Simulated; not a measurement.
## Mg started on a Ga site in zincblende GaN, 64 atoms, charge 0

All numbers come from an electronic-structure code (PAW, plane waves, no spin–orbit coupling) at the single k point (¼, ¼, ¼) without its symmetry partners. The atoms were relaxed with PBEsol in a fixed cell; other functionals are single points on those atoms unless said otherwise. The valence top and gap of the host come from its small cell on a dense mesh, with the band extrema sought between the mesh points, lined up by the mean potential, PBEsol gap 1.70 eV, r²SCAN gap 2.17 eV.

Cell: a = 8.996 Å, b = 8.996 Å, c = 8.996 Å, α = 90.00°, β = 90.00°, γ = 90.00°.

Nearest atoms after relaxation, from the placed atom (for vacancies from the middle of the vacant sites): N at 2.03 Å, N at 2.04 Å, N at 2.04 Å, N at 2.04 Å, Ga at 3.18 Å, Ga at 3.18 Å, Ga at 3.18 Å, Ga at 3.18 Å.

Chemical potentials μ are those of reference phases of the elements at zero temperature by the same functional (the usual solids, diamond for C, grey Sn, and the molecules H2, N2, O2, F2, Cl2, Br2 and S8).

```csv
functional,E(defect) − E(host) − Σ nμ + q·E_VBM (eV),monopole (eV),alignment (eV),formation energy at E_F = VBM (eV),moment (μB),"wall time, shared host"
PBEsol,1.31,0.00,0.00,1.31,1.0,9.9 s on NVIDIA H100 (relaxation)
r²SCAN,1.33,0.00,0.00,1.33,1.0,14 s on NVIDIA H100
```

r²SCAN one-electron levels near the gap (the ten most localised at most), from the host's valence top:

| level (eV) | spin | filling | atoms sharing it | element of the atom with most weight |
| --- | --- | --- | --- | --- |
| -0.17 | up | 1.00 | 40.0 | spread |
| -0.14 | up | 1.00 | 37.4 | spread |
| -0.06 | down | 0.67 | 30.6 | spread |
| -0.05 | down | 0.33 | 31.6 | spread |

PBEsol tends to spread a hole over several anions where a hybrid would trap it on one, and single points on PBEsol atoms lack that distortion.

All elements are taken at their own reference at once; growth conditions shift these energies, within the limits that competing phases set.

One k point and a cell of this size can leave errors of several tenths of an eV in such numbers.
